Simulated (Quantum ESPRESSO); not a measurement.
The system is InTe2.

```
In Te
1.0
     3.86054    0.00000    0.00000
    -1.93027    3.34333    0.00000
     0.00000    0.00000    6.12563
In Te
1 2
Cartesian
  0.0000 0.0000 0.0000
  1.9303 1.1144 4.5859
  0.0000 2.2289 1.5397
```

The cell was built by a generator and needn't be a form met in nature.

The cell isn't the ideal one: volume scaled by 0.88.

```yaml
Program: Quantum ESPRESSO 7.5
Task: phonons
Functional: WC
Potentials_or_basis: SSSP 1.3 efficiency PBE
Cutoff: 748 eV
Density_cutoff: 5987 eV
k_mesh: 6 × 6 × 2, shifted
Occupations: fermi-dirac, width 0.05 eV
Spin: no spin polarisation
Mixing_beta: 0.5
Most_SCF_iterations: 120
SCF_threshold: 6e-10 Ry
```

Question: Where do the zone-centre optical modes lie?

Answer: Eg at 102 cm⁻¹ (Raman); A1g at 165 cm⁻¹ (Raman); A2u at 194 cm⁻¹ (IR); Eu at 195 cm⁻¹ (IR).

Optical modes at Γ, degenerate ones joined:
```
cm⁻¹  components  symmetry  active in
 102           2        Eg      Raman
 165           1       A1g      Raman
 194           1       A2u         IR
 195           2        Eu         IR
```

Caveat: the k mesh is coarse (spacing up to 0.51 Å⁻¹), so the values aren't converged; the atoms weren't relaxed first, which shifts the frequencies; the mesh is thin for the phonons of a metal; the cell is more than 3 GPa from zero pressure, which shifts response properties.

The WC phonon run behind this took 17 min of wall time on one thread of Intel Xeon 6975P-C (Granite Rapids). The host was shared with other jobs.
